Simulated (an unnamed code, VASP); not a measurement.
AlP: VASP beside the unnamed code

```
Al P
1.0
     6.69011    0.00000    0.00000
     0.00000    6.69011    0.00000
     0.00000    0.00000    3.91228
Al P
4 4
Direct
  0.67254 0.67254 0.00000
  0.82746 0.17254 0.50000
  0.32746 0.32746 0.00000
  0.17254 0.82746 0.50000
  0.81376 0.81376 0.50000
  0.68624 0.31376 0.00000
  0.18624 0.18624 0.50000
  0.31376 0.68624 0.00000
```

Alike in both runs: functional PBE; k mesh 4 × 4 × 8; occupations gaussian, width 0.02 eV; no spin polarisation.

The unnamed code relaxed the structure, and its values are those at the end. VASP's run is a single point on that final structure, the one shown.

|  | VASP | unnamed code |
| --- | --- | --- |
| version | VASP 6.6.1 | unnamed code |
| potentials or method | VASP PAW PBE potentials, release 64 (Al, P) | scalar-relativistic, plane waves, PAW |
| plane-wave cutoff (eV) | 520 | 420 |
| valence electrons in the cell | 32 | 32 |

|  | VASP | unnamed code | unnamed code less VASP |
| --- | --- | --- | --- |
| gap on the k mesh at the Fermi level (eV) | 1.79 | 1.80 | +0.003 |
| least direct gap on the mesh (eV) | 1.90 | 1.91 | +0.005 |
| pressure (GPa) | -0.1 | 0.0 | +0.10 |

The functional is the same, so the differences come from potentials, cutoffs and numerics.

A k mesh can miss the band edges. A hybrid or GW would open this gap; PBE tends to underestimate it.

Cost of the runs:

|  | VASP | unnamed code |
| --- | --- | --- |
| wall time | not given | 36 s |
| run on | 1 core | 1 thread |
| processor | Intel Xeon 6975P-C (Granite Rapids) | Arm Neoverse V1 |
| launch command | `mpirun -np 1 vasp_std > vasp.out` | `dft run input.yaml --threads 1 --pin off --max-ram 2048MiB --backend cpu --events-out ev --progress --plain --runs-dir out` |

Each time is that of a single run on a host shared with other jobs, which can slow it. The unnamed code's time covers its whole relaxation, of 4 steps. The unnamed code was a development build. These times show the scale of the cost.
